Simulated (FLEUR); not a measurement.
# 1 ML Ni on Ir(001), 3 substrate layers: parallel and opposed starts, part 2 of 3

Does 1 ML Ni on Ir(001), 3 substrate layers prefer parallel or opposed moments?

FLEUR MaX-R8.1; PBE; all-electron FLAPW film, Dirac cores, scalar-relativistic bands.

So far. Step 2 (Order 1, typed as ferro +): After 67 cycles the largest moment stands at 0.494 μB.

### Step 3. Start 2: antiferro q=(1/2,1/2,0) +-

An opposed order shows whether neighbours prefer unlike signs.

The cell is doubled to 8 atoms to hold this order. The mesh is halved along the doubled vector, so that both cells sample the same points. The k list default-1 (kpts.xml, not shown) is a Γ-centred 12×6×1 mesh.

inp.xml

```
<?xml version="1.0" encoding="UTF-8" standalone="no"?>
<fleurInput fleurInputVersion="0.39">
   <comment>
      NiIr3
   </comment>
   <calculationSetup>
      <cutoffs Kmax="3.6" Gmax="10.8" GmaxXC="10.8" numbands="0"/>
      <scfLoop itmax="140" minDistance="0.00002" maxIterBroyd="15" imix="Anderson" alpha="0.03" precondParam="0.0" spinf="2.0" sdNocoIR="T"/>
      <coreElectrons ctail="T" frcor="F" kcrel="0" coretail_lmax="0"/>
      <xcFunctional name="pbe" relativisticCorrections="F"/>
      <magnetism jspins="2"/>
      <soc l_soc="F" theta="0.0" phi="0.0" spav="F"/>
      <expertModes spex="0" secvar="F"/>
      <geometryOptimization l_f="F" forcealpha="1.0" forcemix="BFGS" epsdisp="0.00001" epsforce="0.00001"/>
      <ldaU l_linMix="F" mixParam="0.05" spinf="1.0"/>
   </calculationSetup>
   <cell>
      <bzIntegration valenceElectrons="126.0" mode="hist" fermiSmearingEnergy="0.00183747">
         <kPointListSelection listName="default-1"/>
         <xi:include xmlns:xi="http://www.w3.org/2001/XInclude" href="kpts.xml"> </xi:include>
      </bzIntegration>
      <xi:include xmlns:xi="http://www.w3.org/2001/XInclude" href="sym.xml"> </xi:include>
      <filmLattice scale="1.0" dVac="16.02" dTilda="18.52">
         <bravaisMatrixFilm>
            <row-1>    5.1193965729178723     5.1193965729178723</row-1>
            <row-2>    0.0000000000000000    10.2387931458357446</row-2>
         </bravaisMatrixFilm>
         <vacuumEnergyParameters vacuum="1" spinUp="-.25" spinDown="-.25"/>
         <vacuumEnergyParameters vacuum="2" spinUp="-.25" spinDown="-.25"/>
      </filmLattice>
   </cell>
   <atomSpecies>
      <species name="Iridium (Ir)" element="Ir" atomicNumber="77">
         <mtSphere radius="2.33" gridPoints="771" logIncrement="0.017"/>
         <atomicCutoffs lmax="8" lnonsphr="6"/>
         <electronConfig flipSpins="F">
            <coreConfig>(1s1/2) (2s1/2) (2p1/2) (2p3/2) (3s1/2) (3p1/2) (3p3/2) (4s1/2) (3d3/2) (3d5/2) (4p1/2) (4p3/2) (5s1/2) (4d3/2) (4d5/2) (4f5/2) (4f7/2)</coreConfig>
            <valenceConfig>(5p1/2) (5p3/2) (6s1/2) (5d3/2) (5d5/2)</valenceConfig>
            <stateOccupation state="(5d3/2)" spinUp="1.400000" spinDown="1.400000"/>
            <stateOccupation state="(5d5/2)" spinUp="2.100000" spinDown="2.100000"/>
         </electronConfig>
         <energyParameters s="6" p="6" d="5" f="5"/>
         <lo type="SCLO" l="1" n="5" eDeriv="0"/>
      </species>
      <species name="Nickel (Ni1.001" element="Ni" atomicNumber="28">
         <mtSphere radius="2.33" gridPoints="771" logIncrement="0.016"/>
         <atomicCutoffs lmax="8" lnonsphr="6"/>
         <electronConfig flipSpins="F">
            <coreConfig>(1s1/2) (2s1/2) (2p1/2) (2p3/2)</coreConfig>
            <valenceConfig>(3s1/2) (3p1/2) (3p3/2) (4s1/2) (3d3/2) (3d5/2)</valenceConfig>
            <stateOccupation state="(3d3/2)" spinUp="1.6" spinDown="1.6"/>
            <stateOccupation state="(3d5/2)" spinUp="2.9005" spinDown="1.8995"/>
         </electronConfig>
         <energyParameters s="4" p="4" d="3" f="4"/>
         <lo type="SCLO" l="0" n="3" eDeriv="0"/>
         <lo type="SCLO" l="1" n="3" eDeriv="0"/>
      </species>
      <species name="Nickel (Ni-1.001" element="Ni" atomicNumber="28">
         <mtSphere radius="2.33" gridPoints="771" logIncrement="0.016"/>
         <atomicCutoffs lmax="8" lnonsphr="6"/>
         <electronConfig flipSpins="F">
            <coreConfig>(1s1/2) (2s1/2) (2p1/2) (2p3/2)</coreConfig>
            <valenceConfig>(3s1/2) (3p1/2) (3p3/2) (4s1/2) (3d3/2) (3d5/2)</valenceConfig>
            <stateOccupation state="(3d3/2)" spinUp="1.6" spinDown="1.6"/>
            <stateOccupation state="(3d5/2)" spinUp="1.8995" spinDown="2.9005"/>
         </electronConfig>
         <energyParameters s="4" p="4" d="3" f="4"/>
         <lo type="SCLO" l="0" n="3" eDeriv="0"/>
         <lo type="SCLO" l="1" n="3" eDeriv="0"/>
      </species>
   </atomSpecies>
   <atomGroups>
      <atomGroup species="Iridium (Ir)">
         <filmPos label="                   1">.0000000000 .0000000000 -5.2803566465</filmPos>
         <filmPos label="                   2">.0000000000 1.000/2.000 -5.2803566465</filmPos>
         <force calculate="T" relaxXYZ="TTT"/>
      </atomGroup>
      <atomGroup species="Iridium (Ir)">
         <filmPos label="                   3">1.000/2.000 .0000000000 -1.6603777974</filmPos>
         <force calculate="T" relaxXYZ="TTT"/>
      </atomGroup>
      <atomGroup species="Iridium (Ir)">
         <filmPos label="                   4">1.000/2.000 1.000/2.000 -1.6603777974</filmPos>
         <force calculate="T" relaxXYZ="TTT"/>
      </atomGroup>
      <atomGroup species="Iridium (Ir)">
         <filmPos label="                   5">.0000000000 .0000000000 1.9595637746</filmPos>
         <filmPos label="                   6">.0000000000 1.000/2.000 1.9595637746</filmPos>
         <force calculate="T" relaxXYZ="TTT"/>
      </atomGroup>
      <atomGroup species="Nickel (Ni1.001">
         <filmPos label="                   7">1.000/2.000 .0000000000 5.2803566465</filmPos>
         <force calculate="T" relaxXYZ="TTT"/>
      </atomGroup>
      <atomGroup species="Nickel (Ni-1.001">
         <filmPos label="                   8">1.000/2.000 1.000/2.000 5.2803566465</filmPos>
         <force calculate="T" relaxXYZ="TTT"/>
      </atomGroup>
   </atomGroups>
   <output dos="F" band="F" slice="F">
      <bandDOS minEnergy="-.5*Htr" maxEnergy="0.5*Htr" sigma="0.015" storeEVData="T"/>
      <plotting iplot="0" polar="F">
         <plot TwoD="T" vec1="  1.0  0.0  0.0" vec2="  0.0  1.0  0.0" vec3="  0.0  0.0  1.0" zero="  0.0  0.0 -0.5" file="plot"/>
      </plotting>
      <moessbauerParams electricFieldGradient="F" isomerShift="F" coreHyperfine="F" valenceHyperfine="F"/>
   </output>
</fleurInput>
```

crystal.txt

```
NiIr3
&input film=T cartesian=F /
2.70906800000  2.70906800000  0.00000000000
0.00000000000  5.41813600000  0.00000000000
0.00000000000  0.00000000000  1.00000000000
1.8897261246
1.0 1.0 1.0

8
77 0.00000000000  0.00000000000  -5.28035664653
77 0.00000000000  0.50000000000  -5.28035664653
77 0.50000000000  0.00000000000  -1.66037779742
77 0.50000000000  0.50000000000  -1.66037779742
77 0.00000000000  0.00000000000  1.95956377459
77 0.00000000000  0.50000000000  1.95956377459
28 0.50000000000  0.00000000000  5.28035664653 : 1.001
28 0.50000000000  0.50000000000  5.28035664653 : -1.001

&kpt div1=12 div2=6 div3=1 gamma=T /
```

On the command line:

```sh
OMP_NUM_THREADS=1 inpgen -f crystal.txt > inpgen.log  # inp.xml is then edited as shown
OMP_NUM_THREADS=1 mpirun -n 4 fleur_MPI > fleur.log
```

The program printed:

```text
[banner, memory and clock lines left out]
Welcome to FLEUR        (www.flapw.de)
      MaX-Release 8.1          (www.max-centre.eu)

 ========== k-point set info ==========
 Selected k-point list: default-1
 k-point list type: mesh
 0 x 0 x 0
 Number of k points: 28

 ------------Calculation Setup---------------------------
 Number of PE/node        :            4
 Number of OMP-threads    :            1
 k-points in parallel     :            4
 pe's per k-point         :            1
 No of k-point loops      :            7
 Eigenvalue solver        :       lapack
 Number of basis functions:          832
 Approximate size of matrices (H+S) per k-point:         0.021 GB
 Iteration:     1   Distance:      14.02854667 me/bohr^3
 Iteration:     2   Distance:      20.11819778 me/bohr^3
 Iteration:     3   Distance:      21.18073221 me/bohr^3
 Iteration:     4   Distance:      24.31673796 me/bohr^3
 Iteration:     5   Distance:       9.33922013 me/bohr^3
 Iteration:     6   Distance:       8.47550246 me/bohr^3
 Iteration:     7   Distance:      13.52135282 me/bohr^3
 Iteration:     8   Distance:      10.41947274 me/bohr^3
 Iteration:     9   Distance:      10.63173111 me/bohr^3
 Iteration:    10   Distance:       9.70476008 me/bohr^3
[... 73 iterations left out ...]
 Iteration:    84   Distance:       0.00009176 me/bohr^3
 Iteration:    85   Distance:       0.00004409 me/bohr^3
 Iteration:    86   Distance:       0.00005896 me/bohr^3
 Iteration:    87   Distance:       0.00004328 me/bohr^3
 Iteration:    88   Distance:       0.00003863 me/bohr^3
 Iteration:    89   Distance:       0.00003003 me/bohr^3
 Iteration:    90   Distance:       0.00002151 me/bohr^3
 Iteration:    91   Distance:       0.00005188 me/bohr^3
 Iteration:    92   Distance:       0.00003750 me/bohr^3
 Iteration:    93   Distance:       0.00001344 me/bohr^3

 ********************************************************************
 Run finished successfully
 Stop message:
   all done
 ********************************************************************

--- out.xml (last complete iteration) ---
<iteration numberForCurrentRun="   93" overallNumber="   93">
         [... left out ...]
         <bandgap value="0.0056976821" units="eV"/>
         <sumValenceSingleParticleEnergies value="-138.3286684788" units="Htr"/>
         <FermiEnergy value="-0.1728589713" units="Htr"/>
         <valenceDensity>
            <mtCharges spin="1">
               <mtCharge atomType="1" total="6.3660228" s="0.1948365" p="3.0866258" d="3.0634628" f="0.0167935"/>
               <mtCharge atomType="2" total="6.4098289" s="0.1988735" p="3.1406982" d="3.0337716" f="0.0297790"/>
               <mtCharge atomType="3" total="6.4098285" s="0.1988736" p="3.1406983" d="3.0337711" f="0.0297790"/>
               <mtCharge atomType="4" total="6.4007738" s="0.2020176" p="3.1319315" d="3.0364720" f="0.0246373"/>
               <mtCharge atomType="5" total="8.5089215" s="1.1989965" p="3.1428960" d="4.1533762" f="0.0102290"/>
               <mtCharge atomType="6" total="8.5089235" s="1.1989963" p="3.1428959" d="4.1533786" f="0.0102290"/>
            </mtCharges>
            <mtCharges spin="2">
               <mtCharge atomType="1" total="6.3660227" s="0.1948365" p="3.0866258" d="3.0634626" f="0.0167935"/>
               <mtCharge atomType="2" total="6.4098286" s="0.1988735" p="3.1406982" d="3.0337713" f="0.0297790"/>
               <mtCharge atomType="3" total="6.4098287" s="0.1988736" p="3.1406983" d="3.0337712" f="0.0297790"/>
               <mtCharge atomType="4" total="6.4007736" s="0.2020176" p="3.1319315" d="3.0364718" f="0.0246373"/>
               <mtCharge atomType="5" total="8.5089228" s="1.1989966" p="3.1428961" d="4.1533774" f="0.0102290"/>
               <mtCharge atomType="6" total="8.5089203" s="1.1989963" p="3.1428958" d="4.1533755" f="0.0102290"/>
            </mtCharges>
            <spinDependentCharge spin="1" total="63.0000018" interstitial="7.3892714" mtSpheres="55.3710957" vacuum1="0.0857163" vacuum2="0.1539184"/>
            <spinDependentCharge spin="2" total="62.9999990" interstitial="7.3892714" mtSpheres="55.3710929" vacuum1="0.0857163" vacuum2="0.1539184"/>
            <totalCharge value="126.0000007068"/>
         </valenceDensity>
         [... left out ...]
         <magneticMomentsInMTSpheres units="muBohr">
            <globalMagMoment atomType="1" vec="0.00000   0.00000   0.00000"/>
            <localMagMoment atomType="1" vec="0.00000   0.00000   0.00000"/>
            <globalMagMoment atomType="2" vec="0.00000   0.00000   0.00000"/>
            <localMagMoment atomType="2" vec="0.00000   0.00000   0.00000"/>
            <globalMagMoment atomType="3" vec="0.00000   0.00000   0.00000"/>
            <localMagMoment atomType="3" vec="0.00000   0.00000   0.00000"/>
            <globalMagMoment atomType="4" vec="0.00000   0.00000   0.00000"/>
            <localMagMoment atomType="4" vec="0.00000   0.00000   0.00000"/>
            <globalMagMoment atomType="5" vec="0.00000   0.00000   0.00000"/>
            <localMagMoment atomType="5" vec="0.00000   0.00000   0.00000"/>
            <globalMagMoment atomType="6" vec="0.00000   0.00000   0.00000"/>
            <localMagMoment atomType="6" vec="0.00000   0.00000   0.00000"/>
         </magneticMomentsInMTSpheres>
         [... left out ...]
         <totalEnergy value="  -110190.3321222156" units="Htr">
            <sumOfEigenvalues value="   -67798.5493563463">
               <coreElectrons value="-67660.2206878674"/>
               <valenceElectrons value="-138.3286684788"/>
            </sumOfEigenvalues>
            <densityCoulombPotentialIntegral value="-190112.9323616772"/>
            <densityEffectivePotentialIntegral value="-193019.6804786616"/>
            <chargeDenXCDenIntegral value="-2222.1755248738"/>
            <FockExchangeEnergyValence value="0.0000000000"/>
            <FockExchangeEnergyCore value="0.0000000000"/>
         [... left out ...]
            <atomTypeDependentContributions atomType="4">
[... rest left out ...]
```

Elapsed: 23 min, on 4 MPI ranks of Arm Neoverse V1, shared host; peak memory 0.72 GiB; 1.5 h of CPU time.

The spin moment in the muffin-tin sphere vanishes on all atoms.

Numbers from this step:

```yaml
free_energy: -2998431.8142 eV
program_s_band_gap_on_this_mesh_in_a_metal_only_a_level_spacing: 0.005698 eV
final_state: non-magnetic
```

It lies 6.54 meV a seeded atom over the first start.

### Step 4. Order 3, typed as no spin polarisation

Without spin polarisation no moment can form, so the difference from the other runs is what forming moments gains.

The k list default-1 (kpts.xml, not shown) is a Γ-centred 12×12×1 mesh.

inp.xml

```
<?xml version="1.0" encoding="UTF-8" standalone="no"?>
<fleurInput fleurInputVersion="0.39">
   <comment>
      NiIr3
   </comment>
   <calculationSetup>
      <cutoffs Kmax="3.6" Gmax="10.8" GmaxXC="10.8" numbands="0"/>
      <scfLoop itmax="140" minDistance="0.00002" maxIterBroyd="15" imix="Anderson" alpha="0.03" precondParam="0.0" spinf="2.0" sdNocoIR="T"/>
      <coreElectrons ctail="T" frcor="F" kcrel="0" coretail_lmax="0"/>
      <xcFunctional name="pbe" relativisticCorrections="F"/>
      <magnetism jspins="1"/>
      <soc l_soc="F" theta="0.0" phi="0.0" spav="F"/>
      <expertModes spex="0" secvar="F"/>
      <geometryOptimization l_f="F" forcealpha="1.0" forcemix="BFGS" epsdisp="0.00001" epsforce="0.00001"/>
      <ldaU l_linMix="F" mixParam="0.05" spinf="1.0"/>
   </calculationSetup>
   <cell>
      <bzIntegration valenceElectrons="63.0" mode="hist" fermiSmearingEnergy="0.00183747">
         <kPointListSelection listName="default-1"/>
         <xi:include xmlns:xi="http://www.w3.org/2001/XInclude" href="kpts.xml"> </xi:include>
      </bzIntegration>
      <xi:include xmlns:xi="http://www.w3.org/2001/XInclude" href="sym.xml"> </xi:include>
      <filmLattice scale="1.0" dVac="16.02" dTilda="18.52">
         <bravaisMatrixFilm>
            <row-1>    5.1193965729178723     0.0000000000000000</row-1>
            <row-2>    0.0000000000000000     5.1193965729178723</row-2>
         </bravaisMatrixFilm>
         <vacuumEnergyParameters vacuum="1" spinUp="-.25" spinDown="-.25"/>
         <vacuumEnergyParameters vacuum="2" spinUp="-.25" spinDown="-.25"/>
      </filmLattice>
   </cell>
   <atomSpecies>
      <species name="Iridium (Ir)" element="Ir" atomicNumber="77">
         <mtSphere radius="2.33" gridPoints="771" logIncrement="0.017"/>
         <atomicCutoffs lmax="8" lnonsphr="6"/>
         <electronConfig flipSpins="F">
            <coreConfig>(1s1/2) (2s1/2) (2p1/2) (2p3/2) (3s1/2) (3p1/2) (3p3/2) (4s1/2) (3d3/2) (3d5/2) (4p1/2) (4p3/2) (5s1/2) (4d3/2) (4d5/2) (4f5/2) (4f7/2)</coreConfig>
            <valenceConfig>(5p1/2) (5p3/2) (6s1/2) (5d3/2) (5d5/2)</valenceConfig>
            <stateOccupation state="(5d3/2)" spinUp="1.400000" spinDown="1.400000"/>
            <stateOccupation state="(5d5/2)" spinUp="2.100000" spinDown="2.100000"/>
         </electronConfig>
         <energyParameters s="6" p="6" d="5" f="5"/>
         <lo type="SCLO" l="1" n="5" eDeriv="0"/>
      </species>
      <species name="Nickel (Ni)" element="Ni" atomicNumber="28">
         <mtSphere radius="2.33" gridPoints="771" logIncrement="0.016"/>
         <atomicCutoffs lmax="8" lnonsphr="6"/>
         <electronConfig flipSpins="F">
            <coreConfig>(1s1/2) (2s1/2) (2p1/2) (2p3/2)</coreConfig>
            <valenceConfig>(3s1/2) (3p1/2) (3p3/2) (4s1/2) (3d3/2) (3d5/2)</valenceConfig>
            <stateOccupation state="(3d3/2)" spinUp="1.600000" spinDown="1.600000"/>
            <stateOccupation state="(3d5/2)" spinUp="2.400000" spinDown="2.400000"/>
         </electronConfig>
         <energyParameters s="4" p="4" d="3" f="4"/>
         <lo type="SCLO" l="0" n="3" eDeriv="0"/>
         <lo type="SCLO" l="1" n="3" eDeriv="0"/>
      </species>
   </atomSpecies>
   <atomGroups>
      <atomGroup species="Iridium (Ir)">
         <filmPos label="                   1">.0000000000 .0000000000 -5.2803566465</filmPos>
         <force calculate="T" relaxXYZ="TTT"/>
      </atomGroup>
      <atomGroup species="Iridium (Ir)">
         <filmPos label="                   2">1.000/2.000 1.000/2.000 -1.6603777974</filmPos>
         <force calculate="T" relaxXYZ="TTT"/>
      </atomGroup>
      <atomGroup species="Iridium (Ir)">
         <filmPos label="                   3">.0000000000 .0000000000 1.9595637746</filmPos>
         <force calculate="T" relaxXYZ="TTT"/>
      </atomGroup>
      <atomGroup species="Nickel (Ni)">
         <filmPos label="                   4">1.000/2.000 1.000/2.000 5.2803566465</filmPos>
         <force calculate="T" relaxXYZ="TTT"/>
      </atomGroup>
   </atomGroups>
   <output dos="F" band="F" slice="F">
      <bandDOS minEnergy="-.5*Htr" maxEnergy="0.5*Htr" sigma="0.015" storeEVData="T"/>
      <plotting iplot="0" polar="F">
         <plot TwoD="T" vec1="  1.0  0.0  0.0" vec2="  0.0  1.0  0.0" vec3="  0.0  0.0  1.0" zero="  0.0  0.0 -0.5" file="plot"/>
      </plotting>
      <moessbauerParams electricFieldGradient="F" isomerShift="F" coreHyperfine="F" valenceHyperfine="F"/>
   </output>
</fleurInput>
```

crystal.txt

```
NiIr3
&input film=T cartesian=F /
2.70906800000  0.00000000000  0.00000000000
0.00000000000  2.70906800000  0.00000000000
0.00000000000  0.00000000000  1.00000000000
1.8897261246
1.0 1.0 1.0

4
77 0.00000000000  0.00000000000  -5.28035664653
77 0.50000000000  0.50000000000  -1.66037779742
77 0.00000000000  0.00000000000  1.95956377459
28 0.50000000000  0.50000000000  5.28035664653

&kpt div1=12 div2=12 div3=1 gamma=T /
```

The program printed:

```text
[banner, memory and clock lines left out]
Welcome to FLEUR        (www.flapw.de)
      MaX-Release 8.1          (www.max-centre.eu)

 ========== k-point set info ==========
 Selected k-point list: default-1
 k-point list type: mesh
 12 x 12 x 1
 Number of k points: 28

 [... set-up left out ...]
 Iteration:     1   Distance:      16.39296597 me/bohr^3
 Iteration:     2   Distance:      14.03493216 me/bohr^3
 Iteration:     3   Distance:      25.13069660 me/bohr^3
 Iteration:     4   Distance:      24.46129420 me/bohr^3
 Iteration:     5   Distance:      12.06418883 me/bohr^3
[...]
<FermiEnergy value="-0.1728580542" units="Htr"/>
         [... left out ...]
         <totalEnergy value="   -55095.1660626270" units="Htr">
            <sumOfEigenvalues value="   -33899.2747996073">
               <coreElectrons value="-33830.1104832271"/>
               <valenceElectrons value="-69.1643163802"/>
            </sumOfEigenvalues>
         [... left out ...]
            <freeEnergy value="-55095.1683823537"/>
            <extrapolationTo0K value="-55095.1672224903"/>
         </totalEnergy>
         <densityConvergence units="me/bohr^3">
            <chargeDensity spin="1" distance="0.0000179081"/>
         </densityConvergence>
      </iteration>
```

Wall time 59 s (4 MPI ranks); peak memory 0.28 GiB.

Numbers from this step:

| Item | Value |
| --- | --- |
| free energy | -1499215.9071 eV |
| program's band gap on this mesh (in a metal only a level spacing) | 0.005690 eV |
| final state | non-magnetic (no spin polarisation) |

It lies 6.49 meV a seeded atom over the first start.

### Step 5. The states side by side

Free energies are divided by the number of seeded atoms, so that cells of unlike size compare. Wavevectors q in the names are fractions of the primitive cell's reciprocal vectors.

Orders:

| start | final state | typed order kept | energy over the lowest (meV a seeded atom) | largest sphere moment (μB) | net moment (μB a primitive cell) | mesh matched | CPU time (s) |
| --- | --- | --- | --- | --- | --- | --- | --- |
| ferro + | ferromagnetic | yes | 0 | 0.4943 | 0.701 | yes | 736.5 |
| antiferro q=(1/2,1/2,0) +- | non-magnetic | no | 6.536 | 0 | 0 | yes | 5412 |
| no spin polarisation | non-magnetic | - | 6.494 | 0 | 0 | yes | 234.2 |

[end of part 2 of 3]

[Logs and program files are shortened in this print: banners, set-up blocks, solver, clock and traceback lines can be left out without a mark of their own.]

[Logs are printed without paths, hosts, clocks, repeated set-up lines and the standing remarks that a program may print on its own settings, such as how far it seeks lower states.]

[Hosts, paths, dates, database ids (printed as entryN), source tags and the programs' standing remarks are cut or masked in the printed files.]

[Where a cell is said to come from a database of computed structures, the database is the Materials Project.]
